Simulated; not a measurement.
Calculated with an electronic-structure code: GdCo₂B₂, settings compared

Input:

```yaml
crystal:
  lattice:
    - [-0.063168, 3.654949, 0.01972]
    - [3.671366, -0.063168, 0.052358]
    - [1.73538, 1.770009, -4.620659]
  atoms:
    - { symbol: Gd, position: [0.030469, 0.97399, 0.956764], spin: 6.9 }
    - { symbol: Co, position: [0.719088, 0.218817, 0.514513] }
    - { symbol: Co, position: [0.274463, 0.757999, 0.511318] }
    - { symbol: B, position: [0.378545, 0.396316, 0.20164] }
    - { symbol: B, position: [0.606382, 0.590559, 0.762288] }
kpoints:
  mp_grid: { grid: [5, 5, 4], shift: [0.0, 0.0, 0.5] }
magnetization:
  spin_polarized: true
scf:
  occupations: { method: gaussian, width: 0.0536 }
hamiltonian:
  pseudopotentials: { kind: paw }
  xc: pbe
basis:
  ecutwfc: 420
output:
  forces: true
  stress: true
  eigenvalues: true
  write_density: true
  write_potential: true
  elf: true
  volumetric_format: npy
```

Launch command:

```bash
dft run input.yaml --threads 1 --pin off --max-ram 2560MiB --backend cpu --events-out ev --progress --plain --runs-dir out
```

Origin of the cell: a strained cell with displaced atoms, so it need not be a known compound.

Output of this run (shortened):

```
SCF iter   1: F=—  HF=-19902.784115 eV  Δρ=1.37e-1  dr2=3.53e1  dr2_m=1.15e-1  M=6.703 μB ∫|m|=7.058 μB
SCF iter   2: F=—  HF=-19895.030504 eV  Δρ=4.03e-2  dr2=1.94e0  dr2_m=4.82e-1  M=7.406 μB ∫|m|=7.481 μB  defer=192
SCF iter   3: F=—  HF=-19895.085524 eV  Δρ=3.03e-2  dr2=7.71e-1  dr2_m=2.48e-1  M=7.421 μB ∫|m|=7.496 μB  defer=186
SCF iter   4: F=—  HF=-19896.960377 eV  Δρ=1.52e-2  dr2=3.18e-1  dr2_m=3.59e-2  M=7.255 μB ∫|m|=7.334 μB  defer=186
SCF iter   5: F=—  HF=-19897.218010 eV  Δρ=3.42e-2  dr2=1.67e0  dr2_m=3.19e-2  M=7.168 μB ∫|m|=7.236 μB  defer=199  recentre
[… 6 lines left out …]
SCF iter  12: F=—  HF=-19897.338281 eV  Δρ=4.96e-5  dr2=5.97e-6  dr2_m=8.97e-8  M=7.141 μB ∫|m|=7.182 μB  defer=206
SCF iter  13: F=—  HF=-19897.338283 eV  Δρ=1.47e-5  dr2=3.12e-7  dr2_m=3.34e-8  M=7.141 μB ∫|m|=7.182 μB  defer=206
SCF iter  14: F=—  HF=-19897.338283 eV  Δρ=1.57e-5  dr2=3.44e-7  dr2_m=1.16e-8  M=7.141 μB ∫|m|=7.182 μB  defer=206
SCF iter  15: F=—  HF=-19897.338283 eV  Δρ=3.11e-6  dr2=8.31e-9  dr2_m=1.78e-9  M=7.141 μB ∫|m|=7.182 μB  defer=206
SCF iter  16: F=-19897.338283 eV  HF=-19897.338283 eV  Δρ=4.61e-6  dr2=3.84e-8  dr2_m=8.53e-11  M=7.141 μB ∫|m|=7.182 μB
SCF 1 converged in 16 iterations: F = -19897.338283 eV  dr2 = 3.84e-8
SCF converged after 16 iterations
Magnetization: 7.1412 μB (32.5706 up, 25.4294 down)
Absolute magnetization: 7.1837 μB (∫|ρ↑−ρ↓|, with the PAW one-centre terms)
Spin contamination: 0.0321 ħ² per cell (⟨S²⟩ above its minimum at these occupations)
Per-site moments (μB) at R_I (Å): [(6.867650, 1.069661), (0.036182, 0.876836), (0.034203, 0.842555), (-0.001094, 0.844057), (-0.009408, 0.842555)]
Free energy (F): -19897.338283 eV
Harris-Foulkes:  -19897.338283 eV  (|F-HF|=3.73e-8)
Internal energy: -19897.333678 eV  (E = F + TS)
E sigma→0 (E₀):  -19897.335980 eV
Entropy (-TS):   -0.004605 eV (-0.921 meV/atom)
Fermi energy:    14.900842 eV
--- Per-component energies (eV) ---
  E_band       = -517.189430
  E_kinetic    = 1404.554226
  E_local      = -9104.869583  (includes V_loc(G=0)·N_el)
  E_nonlocal   = 1216.702259
  E_hartree    = 3895.440514
  E_xc         = -615.639696
  E_vxc        = -739.823362  (∫ρ·V_xc dr)
  E_paw        = -9634.852714  (= ΣΔE_a)
  E_vpaw       = -1084.618621  (= ΣTr[D̂ρ^β])
  E_aug_tail   = 0.000149  (compensation charges beyond the density's cutoff)
  E_ewald      = -7058.668832
  E_smearing   = -0.004605  (= −TS)
  Σ components = -19897.338283   (vs F -19897.338283, Δ=0.00e0)
--- Forces (eV/Å), atoms counted from 1 ---
  atom   1  Gd     1.050365    -0.554923    -2.042865
  atom   2  Co     0.690269     1.125982     1.572219
  atom   3  Co    -1.393958    -1.497429     1.654310
  atom   4  B     -0.367009     0.434718    -1.697414
  atom   5  B      0.020301     0.491611     0.513824
  max |Σ_I F_I| component: 7.46e-5 eV/Å
--- Stress (GPa, compression-positive) ---
       -9.217314       4.999164      -3.772022
        4.999163      -8.095425      -0.727647
       -3.772022      -0.727647     -13.757443
  P = ⅓ Tr σ = -10.3567 GPa (-103.567 kbar)
```

The same input was run again with these changes:

1. `scf.algorithm` default → density_mixing; `scf.occupations.width` 0.0536 → default; `scf.occupations.method` gaussian → tetrahedron_uncorrected
2. `hamiltonian.xc` pbe → pbesol
3. `kpoints.mp_grid.shift` [0.0, 0.0, 0.5] → [0.5, 0.5, 0.5]
4. `scf.lower_state_search` default → light

```csv
run,end,SCF iterations,P (GPa),max force component (eV/Å),moment (μB),ΔE(σ→0) (meV/atom)
base,converged,16,-10.36,2.043,7.14,0
1,converged,22,-10.18,2.074,7.10,15.16
2,converged,16,-16.20,1.867,7.14,–
3,converged,20,-10.26,2.033,7.13,2.97
4,converged,16,-10.36,2.043,7.14,0.00
```

Energies are compared only where functional, datasets, charge and starting cell are the same.

Caveats of the base run: f shells without a U or exact exchange are poorly placed; no spin-orbit coupling, though heavy elements are present; one start, so the magnetic state may not be the lowest; the k mesh is coarse if the cell is a metal.

Time of the base run: 20 s of wall time on 1 CPU thread(s) of a shared host, from the program's own first density.
